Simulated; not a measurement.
What a trial cell of BiRh relaxes into

Theory: DFT PBE, scalar-relativistic, plane waves, PAW. Cutoff 420 eV, Γ-centred k mesh, Gaussian smearing, no spin polarisation in the final step.

The start puts BiRh on the rock salt structure type (Fm-3m, No. 225), with Bi in place of Na, Rh in place of Cl, at a guessed volume.

```
CELL_PARAMETERS angstrom
0.00000 2.76888 2.76888
2.76888 0.00000 2.76888
2.76888 2.76888 0.00000
ATOMIC_POSITIONS crystal
Bi 0.00000 0.00000 0.00000
Rh 0.50000 0.50000 0.50000
```

Cell and atoms relax at zero pressure; the relaxation can't lower the symmetry of the start.

Formation energies are uncorrected and refer to the elements' standard structures at the same level.

(1) Describe the relaxed structure.

(2) What are its volume, energy, density and gap?

Results:

(1) It keeps Fm-3m (No. 225). The result has the rock salt structure. Conventional cell: a = 5.600 Å. Bi is coordinated by 6 Rh at 2.80 Å; around Rh lie 6 Bi at 2.80 Å.

```xyz
2
Lattice="0.0000 2.7998 2.7998 2.7998 0.0000 2.7998 2.7998 2.7998 0.0000" Properties=species:S:1:pos:R:3 pbc="T T T"
Bi    0.0000    0.0000    0.0000
Rh    2.7998    2.7998    2.7998
```

(2) The volume per atom is 21.95 Å³, the density is 11.80 g/cm³ and the energy over the elements is 0.16 eV/atom. The gap on the 18×18×18 mesh is 0 eV (a metal).

The final run used a 18×18×18 mesh on its 2-atom cell and 0.10 eV smearing. The k mesh leaves about 4 meV/atom of noise in metals. Spin–orbit coupling is left out. Symmetry constrained the relaxation, so the result can be a saddle point.

Time and hardware: 4 timed runs behind this needed 0.89 to 34 s of wall time each, on 1 to 4 threads of Intel Xeon Platinum 8375C (Ice Lake), where recorded. Among them: PBE single point, 0.89 s on one thread; PBE cell relaxation, 34 s on one thread. Each time covers all that its run computed. Some hosts were shared, so the times are rough. The program was a development build.
